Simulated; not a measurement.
## YbAl2, a known structure type with other elements, at an estimated volume

```xyz
6
Lattice="0.0000 3.8079 3.8079 3.8079 0.0000 3.8079 3.8079 3.8079 0.0000" Properties=species:S:1:pos:R:3 pbc="T T T"
Al    4.7599    4.7599    4.7599
Al    4.7599    2.8559    2.8559
Al    2.8559    2.8559    4.7599
Al    2.8559    4.7599    2.8559
Yb    0.0000    0.0000    0.0000
Yb    1.9039    1.9039    1.9039
```

Level: PBE, with U_eff = 2.7 eV on Yb f (all-electron-ortho-atomic projectors), collinear spin; 420 eV; 6×6×6 Γ-centred mesh; fermi-dirac occupations (width 0.0445 eV); the program, fixed geometry.

The state carries no moments; the state need not be the lowest.

**Question.** Is the cell too large or too small?

**Answer.** The pressure is 9.1 GPa (compression positive), so with the atoms held at these fractions the cell would first expand.

**Question.** Which element gives electrons and which takes them?

**Answer.** Bader charges in e: Yb +1.00, Al -0.50. In the mean Yb gives up most and Al takes most.

**Question.** What happens at the Fermi level?

**Answer.** It is a metal, with about 4 states/eV a cell as the mean within 0.25 eV of the Fermi level, mostly Al p (35 %), Yb d (34 %) and Yb f (20 %).

Origin: a known structure type with other elements, at an estimated volume, so it need not be a known compound.

The run behind this (6 atoms in its input) took 65 s on one thread (processor not recorded). The program was a development build.
